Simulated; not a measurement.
The calculation used an electronic-structure code, DFT PBE, scalar-relativistic, plane waves, PAW. Settings: cutoff 420 eV, Γ-centred meshes spaced at most about 0.3 Å⁻¹, and about 0.25 Å⁻¹ or finer for metals (2π included), Gaussian smearing. No spin polarisation in the final relaxations.

These are static total energies at zero pressure. Both are relaxed sheets, periodic along a and b.

Compare these two cells of SbP, each relaxed at this level.

A.

```
CELL_PARAMETERS angstrom
4.68878 0.00000 0.00000
0.00000 4.68878 0.00000
0.00000 0.00000 28.84422
ATOMIC_POSITIONS crystal
Sb 0.00000 0.50000 0.33943
Sb 0.50000 0.00000 0.24994
P 0.00000 0.00000 0.29469
P 0.50000 0.50000 0.29469
```

B.

```
CELL_PARAMETERS angstrom
3.73342 0.00000 0.00000
-1.86671 3.23323 0.00000
0.00000 0.00000 26.83690
ATOMIC_POSITIONS crystal
Sb 0.66667 0.33333 0.32480
P 0.33333 0.66667 0.27139
```

Question: Which is lower in energy, and by how much?

Answer: B is lower, by 148 meV/atom. A has layer group p4/nmm (No. 64), 5.5 Å²/atom and no gap on its mesh; B has layer group p3m1 (No. 69), 6.0 Å²/atom and a gap of 1.74 eV. Counting P atoms around Sb (those within 1.25 times the shortest such distance or 1.15 times the sum of covalent radii), A has Sb 4 and B has Sb 3. Even the lower one lies +0.13 eV/atom against the reference forms of the elements (uncorrected), so neither is stable at this level. Both come from invented guesses.

These runs have no spin–orbit coupling, which can matter for Sb. Kohn–Sham gaps at this level usually fall short of measured ones. The missing spin–orbit coupling can work the other way here. Cells relaxed within their symmetry can be saddle points.

Timing: of two of the runs behind this (PBE cell relaxation; inputs of 2 to 4 atoms), the shorter needed 50 s of wall time and the longer 3 min, on one thread of Intel Xeon Platinum 8259CL (Skylake/Cascade Lake). Launch command: `dft run input.yaml --threads 1 --pin off --max-ram 2048MiB --backend cpu --events-out ev --progress --plain --runs-dir out`. The hosts were shared with other jobs. The program was a development build.
